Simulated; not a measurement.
**Sc started on a Sr site and a Hf vacancy, 3.56 Å apart on the ideal sites in cubic perovskite SrHfO3, 39 atoms, charge +1**

All numbers come from an electronic-structure code (PAW, plane waves, no spin–orbit coupling) at the single k point (¼, ¼, ¼) without its symmetry partners. The atoms were relaxed with PBEsol in a fixed cell; other functionals are single points on those atoms unless said otherwise. The valence top and gap of the host come from its small cell on a dense mesh, with the band extrema sought between the mesh points, lined up by the mean potential, PBEsol gap 3.72 eV, r²SCAN gap 4.39 eV. The charge correction uses an assumed dielectric constant of 26.

Relaxed structure:

```cif
data_structure
_symmetry_space_group_name_H-M 'P 1'
_symmetry_Int_Tables_number 1
_cell_length_a 8.2111
_cell_length_b 8.2111
_cell_length_c 8.2111
_cell_angle_alpha 90.000
_cell_angle_beta 90.000
_cell_angle_gamma 90.000
_cell_volume 553.62
loop_
_atom_site_label
_atom_site_type_symbol
_atom_site_fract_x
_atom_site_fract_y
_atom_site_fract_z
_atom_site_occupancy
Sr1 Sr 0.99941 0.99840 0.01719 1
Sr2 Sr 0.99047 0.02194 0.49418 1
Sr3 Sr 0.04119 0.46497 0.03264 1
Sr4 Sr 0.01407 0.49813 0.51612 1
Sr5 Sr 0.47315 0.01337 0.00704 1
Sr6 Sr 0.47225 0.02071 0.46604 1
Sr7 Sr 0.52104 0.50344 0.98111 1
Sc1 Sc 0.43355 0.44831 0.38219 1
Hf1 Hf 0.25824 0.24954 0.74794 1
Hf2 Hf 0.24656 0.74988 0.24596 1
Hf3 Hf 0.25918 0.74505 0.74353 1
Hf4 Hf 0.74789 0.25836 0.25784 1
Hf5 Hf 0.75137 0.24975 0.75382 1
Hf6 Hf 0.74226 0.75074 0.25883 1
Hf7 Hf 0.75586 0.75855 0.75144 1
O1 O 0.21335 0.19886 0.98433 1
O2 O 0.30056 0.29411 0.51000 1
O3 O 0.22670 0.78804 0.99434 1
O4 O 0.29282 0.66929 0.48867 1
O5 O 0.78087 0.29233 0.00853 1
O6 O 0.71977 0.21322 0.50861 1
O7 O 0.77353 0.71912 0.00785 1
O8 O 0.73729 0.80316 0.50497 1
O9 O 0.98214 0.29431 0.29382 1
O10 O 0.00510 0.24918 0.71154 1
O11 O 0.99548 0.69855 0.26926 1
O12 O 0.00888 0.75668 0.71257 1
O13 O 0.49944 0.23766 0.24067 1
O14 O 0.50519 0.24742 0.80052 1
O15 O 0.49711 0.80059 0.22902 1
O16 O 0.50690 0.75811 0.79151 1
O17 O 0.20592 0.98190 0.29176 1
O18 O 0.26528 0.99540 0.69351 1
O19 O 0.30168 0.50952 0.19209 1
O20 O 0.24361 0.49791 0.79621 1
O21 O 0.77924 0.00467 0.23222 1
O22 O 0.77064 0.00465 0.80361 1
O23 O 0.67353 0.50559 0.29553 1
O24 O 0.76292 0.50394 0.73366 1
```

Chemical potentials μ are those of reference phases of the elements at zero temperature by the same functional (the usual solids, diamond for C, grey Sn, and the molecules H2, N2, O2, F2, Cl2, Br2 and S8).

| functional | E(defect) − E(host) − Σ nμ + q·E_VBM (eV) | monopole (eV) | alignment (eV) | formation energy at E_F = VBM (eV) | moment (μB) | wall time, shared host |
| --- | --- | --- | --- | --- | --- | --- |
| PBEsol | 14.03 | 0.10 | -0.93 | 13.20 | 4.0 | 2.1 min (relaxation) |

(1) Estimate the formation energy and moment that r²SCAN gives on these atoms.

(2) How does the monopole term follow by hand for this cubic cell?

r²SCAN one-electron levels near the gap (the ten most localised at most), from the host's valence top, not corrected for the charge's images:

```tsv
level (eV)	spin	filling	atoms sharing it	element of the atom with most weight
-0.22	up	0.00	5.6	O
-0.06	up	0.00	5.5	O
4.57	down	0.00	3.6	Sc
4.58	up	0.00	3.8	Sc
```

The charge may sit partly in a band of the host, at the cell's one k point and not at the band edge; then the formation energy is too high and the charge correction doesn't apply as it stands.

PBEsol tends to spread a hole over several anions where a hybrid would trap it on one, and single points on PBEsol atoms lack that distortion.

All elements are taken at their own reference at once; growth conditions shift these energies, within the limits that competing phases set.

The ideal cubic host may itself distort, and that gain is in these energies.

One k point and a cell of this size can leave errors of several tenths of an eV in such numbers.

Results:

(1) 14.35 eV at E_F = VBM (15.20 eV before the monopole term 0.10 eV and the alignment -0.95 eV), moment 0.0 (absolute 4.5) μB.

(2) q²·α·e²/(4πε₀)/(2εL) with the Madelung constant α = 2.837 and e²/4πε₀ = 14.40 eV·Å: 1 × 2.837 × 14.40 / (2 × 26 × 8.211) = 0.10 eV.
